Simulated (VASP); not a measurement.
Mg2ZnO3:

```xyz
12
Lattice="-1.5687 2.1984 4.5745 3.1012 -4.2020 9.0452 1.5245 2.0697 -4.5286" Properties=species:S:1:pos:R:3 pbc="T T T"
Mg    1.4370    2.0980   -1.5565
Mg    3.0474   -0.0967    3.0307
Mg    1.4730    2.0727    1.2585
Mg    1.6893   -2.0513   10.5620
Zn    0.1388    0.1640   -0.1619
Zn    1.5814   -1.8762    4.4828
O     1.6197   -0.1171    1.6297
O     3.1443   -2.0990    6.1356
O    -0.1607    2.3037    3.0288
O     1.6003    0.0241    7.3019
O     3.0281   -2.0346    8.9887
O     1.4110   -0.0941    4.6155
```

The cell was built by a generator and needn't be a form met in nature.

```yaml
Program: VASP 6.6.1
Task: relaxation of cell and atoms
Functional: PBE
Potentials_or_basis: VASP PAW PBE potentials, release 64 (Mg, Zn, O)
Cutoff: 520 eV
k_mesh: 7 × 7 × 7
Occupations: gaussian, width 0.05 eV
Spin: no spin polarisation
```

At the start: pressure 5.8 GPa; volume 9.95 Å³/atom.

Task: Where does the relaxation end?

Result: Over 12 steps the energy falls by 187.3 meV/atom and the volume is 9.80 Å³/atom (-1.5 %); space group Immm (No. 71, to 0.05 Å).

Step by step:
| step | energy change (eV) | largest force (eV/Å) | pressure (GPa) | volume (Å³) |
| --- | --- | --- | --- | --- |
| 1 | 0.0000 | 3.7520 | 5.81 | 119.37 |
| 2 | -1.6990 | 0.9737 | -8.44 | 125.70 |
| 3 | -1.7244 | 0.8192 | -10.10 | 127.11 |
| 4 | -2.1341 | 0.8939 | 1.66 | 116.52 |
| 5 | -2.1470 | 0.7869 | -0.23 | 117.94 |
| 6 | -2.2167 | 0.3223 | 0.18 | 117.41 |
| 7 | -2.2356 | 0.1698 | 0.68 | 116.98 |
| 8 | -2.2436 | 0.0780 | -0.41 | 117.75 |
| 9 | -2.2441 | 0.0726 | -0.59 | 117.94 |
| 10 | -2.2472 | 0.0601 | 0.12 | 117.45 |
| 11 | -2.2473 | 0.0582 | 0.24 | 117.39 |
| 12 | -2.2479 | 0.0247 | -0.15 | 117.55 |

Final structure:
```cif
data_structure
_symmetry_space_group_name_H-M 'P 1'
_symmetry_Int_Tables_number 1
_cell_length_a 5.2402
_cell_length_b 10.4808
_cell_length_c 5.2399
_cell_angle_alpha 146.391
_cell_angle_beta 131.861
_cell_angle_gamma 59.992
_cell_volume 117.55
loop_
_atom_site_label
_atom_site_type_symbol
_atom_site_fract_x
_atom_site_fract_y
_atom_site_fract_z
_atom_site_occupancy
Mg1 Mg 0.33044 0.16528 0.00421 1
Mg2 Mg 0.33030 0.66515 0.00432 1
Mg3 Mg 0.66181 0.33091 0.00416 1
Mg4 Mg 0.66184 0.83109 0.00471 1
Zn1 Zn 0.99556 0.99900 0.00578 1
Zn2 Zn 0.99618 0.49930 0.00656 1
O1 O 0.16739 0.33361 0.50380 1
O2 O 0.16748 0.83409 0.50435 1
O3 O 0.82431 0.16259 0.50473 1
O4 O 0.82457 0.66241 0.50449 1
O5 O 0.49621 0.99820 0.50467 1
O6 O 0.49602 0.49830 0.50462 1
```

Run time: the PBE cell relaxation behind this (12 atoms in its input) took 15 min (wall time) on 8 MPI ranks of Intel Xeon Platinum 8488C (Sapphire Rapids). Command: `mpirun -np 8 vasp_std > vasp.out`. The host was shared with other jobs.
